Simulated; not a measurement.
This log comes from an electronic-structure code, run on an ordered 8-atom cell of ZnSnP2 on the zincblende lattice (I-42d). Cell and atoms come from a relaxation with r2SCAN.

Structure:
```xyz
8
Lattice="-2.8252 2.8252 5.6636 2.8252 -2.8252 5.6636 2.8252 2.8252 -5.6636" Properties=species:S:1:pos:R:3 pbc="T T T"
Zn    0.0000    0.0000    0.0000
P     1.2898    1.4126    1.4159
Zn    0.0000    2.8252    2.8318
P     1.4126   -1.5354    4.2477
Sn    0.0000    0.0000    5.6636
P     1.5354    1.4126    7.0795
Sn    2.8252    0.0000    2.8318
P    -1.4126    1.5354    4.2477
```

Main lines of the log:
```
Functional definition: PBE
Crystal: 8 atoms, lattice volume = 180.822 Å³
Basis set: ecut = 420 eV, 3555 PW (Γ)
Bands: 44, of which v1, the nominal top of the filled ones, is band 36 counted from 1 (35 counted from 0)
Symmetry: 8 space group operations
Space group: I-42d (ITA 122)
k-points: 13 of 64 (time reversal used)
SCF 1 converged in 7 iterations: F = -21710.853346 eV  dr2 = 1.05e-8
Free energy (F): -21710.853346 eV
Fermi energy:    7.282173 eV
--- Per-component energies (eV) ---
  E_band       = -203.059021
  E_kinetic    = 916.472897
  E_local      = -6364.889895
  E_nonlocal   = 1295.332383
  E_hartree    = 3011.788513
  E_xc         = -1284.178869
  E_vxc        = -537.880837
  E_paw        = -14207.115867
  E_vpaw       = -1535.662077
  E_ewald      = -5078.261805
--- G₀W₀: contour deformation, 7 samples at zero and on the imaginary axis and 1 off it, 64 q-points, 539 empty bands' worth ---
    ik  band        ε_KS         Σx   Σc(E_QP)       V_xc       Z   E_QP_lin       E_QP  E_QP is
     0    35      7.2822   -18.0697     1.3146   -16.2971  0.7432     6.8157     6.8242  root
     0    36      7.2822   -18.0697     1.3146   -16.2971  0.7432     6.8157     6.8242  root
     0    37      8.1164   -10.7381    -3.6975   -14.6168  0.7599     8.2985     8.2976  root
     0    38      8.6965    -7.4997    -3.5991   -11.0158  0.7727     8.6136     8.6133  root
     1    35      6.0969   -17.0030     1.7975   -14.6790  0.7342     5.5558     5.5703  root
     1    36      7.0515   -17.9104     1.4420   -15.9910  0.7418     6.5644     6.5741  root
     1    37      9.1021    -8.7635    -3.7999   -12.6143  0.7611     9.1531     9.1530  root
     1    38      9.2748   -10.4299    -3.9040   -14.5162  0.7478     9.4581     9.4570  root
     2    35      6.4876   -17.6816     1.8140   -15.3390  0.7363     5.9452     5.9590  root
     2    36      6.4876   -17.6816     1.8140   -15.3390  0.7363     5.9452     5.9590  root
     2    37      8.4119    -9.9486    -3.6874   -13.7711  0.7611     8.5476     8.5471  root
     2    38      8.4119    -9.9486    -3.6874   -13.7711  0.7611     8.5476     8.5471  root
     3    35      6.4872   -17.1112     1.5262   -15.0929  0.7395     5.9839     5.9951  root
     3    36      6.9246   -17.6811     1.4363   -15.7708  0.7416     6.4409     6.4506  root
     3    37      9.2774   -10.6195    -3.7681   -14.5337  0.7484     9.4242     9.4236  root
     3    38      9.5179    -9.4270    -3.9908   -13.5458  0.7505     9.6464     9.6459  root
     6    35      6.6534   -17.5272     1.5821   -15.4497  0.7396     6.1468     6.1580  root
     6    36      6.6885   -17.6198     1.5751   -15.5485  0.7397     6.1811     6.1923  root
     6    37      8.7359    -9.7767    -3.7841   -13.7072  0.7583     8.8830     8.8823  root
     6    38      9.1198    -9.1217    -3.8111   -13.0094  0.7583     9.1966     9.1964  root
    12    35      5.9172   -17.0312     2.0128   -14.4699  0.7299     5.3522     5.3687  root
    12    36      5.9172   -17.0312     2.0128   -14.4699  0.7299     5.3522     5.3687  root
    12    37      8.6800    -9.4293    -3.6444   -13.1400  0.7603     8.7464     8.7463  root
    12    38      8.6800    -9.4293    -3.6444   -13.1400  0.7603     8.7464     8.7463  root
```

The points are ik 0 = (0, 0, 0) (Γ), ik 1 = (0, 0, 1/4), ik 2 = (0, 0, -1/2) (X), ik 3 = (0, 1/4, 0), ik 6 = (0, -1/2, 1/4), ik 12 = (-1/2, -1/2, -1/2) (M); band 36 is the last filled one.

**Question.** What input produced it? Give the YAML.

**Answer.**
```yaml
crystal:
  # lattice and atoms as above
kpoints:
  mp_grid: { grid: [4, 4, 4] }
hamiltonian:
  xc: pbe
scf:
  occupations: { method: fixed }
gw:
  n_empty_bands: 539
  ecut_chi: 120
  qp_bands: [v2, c2]
  qp_kpoints: band_edges
  screening: { model: contour_deformation }
```
The quasiparticle table needs the gw block. Not every key shows in the log; this is the file that was used.

Values at 0 K without nuclear motion; spin polarisation is off, and the phase may be a hypothetical one.

No spin-orbit coupling is included; it can move band edges with weight on the heavy atoms by tenths of an eV.

For so narrow a gap this mesh doesn't settle the screening, and the bands and cutoff are finite.
